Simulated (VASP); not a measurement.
# AgI: single point with PBE

Crystal: AgI.

```
CELL_PARAMETERS angstrom
0.00000 3.12079 3.12079
3.12079 0.00000 3.12079
3.12079 3.12079 0.00000
ATOMIC_POSITIONS crystal
Ag 0.50000 0.50000 0.50000
I 0.00000 0.00000 0.00000
```

The cell was built by a generator and needn't be a form met in nature.

- Program: VASP 6.6.1
- Task: single point
- Functional: PBE
- Potentials or basis: VASP PAW PBE potentials, release 64 (Ag, I)
- Cutoff: 520 eV
- k mesh: 5 × 5 × 5
- Occupations: fermi-dirac, width 0.1 eV
- Spin: no spin polarisation

The pressure is -1.2 GPa. The band gap on the k mesh is 1.03 eV, indirect (least direct gap 2.14 eV).

Levels at points of the mesh, in eV from the valence-band top:
```
           k point  band 6  band 7  band 8  band 9  band 10  band 11  band 12  band 13
(0.00, 0.00, 0.00)   -2.86   -1.10   -1.10   -1.10     1.03     8.25     8.25     8.25
```

Run time: 29 s on 1 thread of Intel(R) Xeon(R) Platinum 8175M CPU @ 2.50GHz (Skylake/Cascade Lake), with other jobs on the host, peak memory 0.2 GiB.

Caveat: spin-orbit coupling is left out, which moves the levels of the heavy elements; an odd mesh through Γ misses points on the zone boundary, where band edges often lie.
